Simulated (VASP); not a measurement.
Here is a VASP 6.6.1 calculation.

File POSCAR:

```
LuPd3
1.0
    4.0467552169      0.0000000569     -0.0000001026
    0.0000000569      4.0465925118      0.0000003043
   -0.0000001026      0.0000003043      4.0467125711
Pd Lu
3 1
Direct
   -0.0000200213      0.5008665746      0.5008250076
    0.4999801154      0.0008742601      0.5008262779
    0.4999789490      0.5008700687      0.0008227665
   -0.0000195432      0.0008683019      0.0008305373
```

INCAR.step1

```
ALGO = Normal ; EDIFF = 1E-4
ENCUT = 520 ; GGA = PE
ISMEAR = -1 ; ISYM = 0
LASPH = T ; LCHARG = F
LREAL = F ; LWAVE = T
NBANDS = 36 ; NELM = 80
PREC = Accurate ; SIGMA = 0.1
```

INCAR.step2

```
ALGO = Normal ; EDIFF = 1E-7
ENCUT = 520 ; ISIF = 2
ISMEAR = -1 ; ISTART = 1
ISYM = 0 ; LASPH = T
LCHARG = T ; LELF = T
LMIXTAU = T ; LREAL = F
LVHAR = T ; LWAVE = F
METAGGA = R2SCAN ; NBANDS = 36
NELM = 80 ; PREC = Accurate
SIGMA = 0.1
```

File KPOINTS:

```
k-points
0
Gamma
  5 5 5
```

Potentials or basis: VASP PAW PBE potentials, release 64 (Pd, Lu).

Launch:

```console
$ cat potpaw_PBE.64/Pd/POTCAR potpaw_PBE.64/Lu/POTCAR > POTCAR
$ cp INCAR.step1 INCAR
$ mpirun -np 1 vasp_std > vasp.out
$ cp INCAR.step2 INCAR
$ mpirun -np 1 vasp_std > vasp.out
```

**Question.** Estimate the band gap on the k mesh.

**Answer.** None (metal or under the smearing width).

**Question.** Predict the pressure.

**Answer.** 0.8 GPa.

Caveat: the PAW data sets were made with another functional, which shifts forces and pressure a little. The run has no spin-orbit coupling, so splittings on Lu are missing.

The r2SCAN single point behind this (4 atoms in its input) took 11 min of wall time on one MPI rank of Intel Xeon Platinum 8488C (Sapphire Rapids). The host was shared, so the time is rough.
